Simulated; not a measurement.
# Relaxation of V3Ge

Wanted: the geometry at rest of V3Ge (a borrowed structure type, volume estimated), relaxing cell and atoms, and its electronic structure there.

Method: DFT, r2SCAN, no spin polarisation, plane waves, PAW.

Symmetry: Pm-3m, No. 221, cubic system. The conventional cell has a = 3.847 Å, b = 3.847 Å, c = 3.847 Å, α = 90.00°, β = 90.00°, γ = 90.00°. Ge (site symmetry m-3m) is surrounded by 12 V at 2.72 Å. V (site symmetry 4/mmm) has 4 Ge at 2.72 Å and 8 V at 2.72 Å as nearest neighbours.

Symmetry-reduced, conventional setting; the input below types the cell that was run:

```cif
data_structure
_symmetry_space_group_name_H-M 'Pm-3m'
_symmetry_Int_Tables_number 221
_cell_length_a 3.8472
_cell_length_b 3.8472
_cell_length_c 3.8472
_cell_angle_alpha 90.000
_cell_angle_beta 90.000
_cell_angle_gamma 90.000
_cell_volume 56.94
loop_
_atom_site_label
_atom_site_type_symbol
_atom_site_symmetry_multiplicity
_atom_site_Wyckoff_symbol
_atom_site_fract_x
_atom_site_fract_y
_atom_site_fract_z
_atom_site_occupancy
Ge1 Ge 1 a 0.00000 0.00000 0.00000 1
V1 V 3 c 0.00000 0.50000 0.50000 1
```

It starts from an earlier solution of the starting cell (checkpoint.read).

The structure above is the start of the run; the results belong to its end.

| quantity | value |
| --- | --- |
| moves | 3 |
| energy gained | 26.7 meV/atom |
| largest move | 0.00 Å |
| space group (0.01 Å), before / after | Pm-3m / Pm-3m |
| cell | a = 3.773 Å, b = 3.773 Å, c = 3.773 Å, α = 90.00°, β = 90.00°, γ = 90.00° |
| volume | 13.43 Å³/atom (-5.7 %) |
| pressure at the end | -0.04 GPa |
| formation energy (elements from separate runs) | -0.27 eV/atom |
| character | metal |
| density of states, mean within 0.25 eV of the Fermi level | 4.7 per eV per cell |
| Bader charges | Ge -1.37, V +0.46 e |

In words: The volume shrank by 5.7 %, and the atoms end where they began within the cell; the energy fell by 26.7 meV per atom. With 48 symmetry operations imposed, the end may be a saddle point towards distortions that break them. The cell is metallic; within 0.25 eV of the Fermi level the density of states averages 4.7 per eV per cell, mostly V d (89 %). Set against separate runs on the elements (Ge diamond, V bcc), it forms at -0.27 eV per atom, which says nothing yet of rival compounds. V loses most charge (+0.46 e on average) and Ge gains most (-1.37 e).

Caveats: no spin polarisation, so a magnetic state may lie lower.

**Question.** Which input and command would start the first run of this session?

The input that was used; it is not the only one that fits:

input.yaml reads:

```yaml
crystal:
  lattice:
    - [3.84720951, 0.0, 0.0]
    - [0.0, 3.84720951, 0.0]
    - [0.0, 0.0, 3.84720951]
  atoms:
    - { symbol: Ge, position: [0.0, 0.0, 0.0] }
    - { symbol: V, position: [0.0, 0.5, 0.5] }
    - { symbol: V, position: [0.5, 0.0, 0.5] }
    - { symbol: V, position: [0.5, 0.5, 0.0] }
  symmetry: { tolerance: 0.0003 }
kpoints:
  mp_grid: { grid: [9, 9, 9], shift: [0, 0, 0] }
magnetization:
  spin_polarized: false
scf:
  occupations: { method: fermi_dirac }
  lower_state_search: "off"
hamiltonian:
  pseudopotentials: { kind: paw }
  xc: r2scan
basis:
  ecutwfc: 500
  fft_grid_basis: typed
relax:
  max_steps: 80
  cell: { p_target: 0.0 }
output:
  forces: true
  stress: true
  eigenvalues: true
  bader: true
  populations: true
  elf: true
  write_potential: true
  volumetric_format: npy
  dos:
    e_range: [-12, 8]
    de: 0.05
    projected: { site_lists: { Ge: [Ge], V: [V] } }
checkpoint:
  read: saved_state
```

Started as:

```console
> dft run input.yaml --threads 2 --pin off --max-ram 3584MiB --backend cpu --events-out ev --progress --plain --runs-dir out
```

The run behind this (4 atoms in its input) needed 22 s of wall time on 2 threads of Intel Xeon 6975P-C (Granite Rapids). The host was shared with other jobs. The program was a development build.
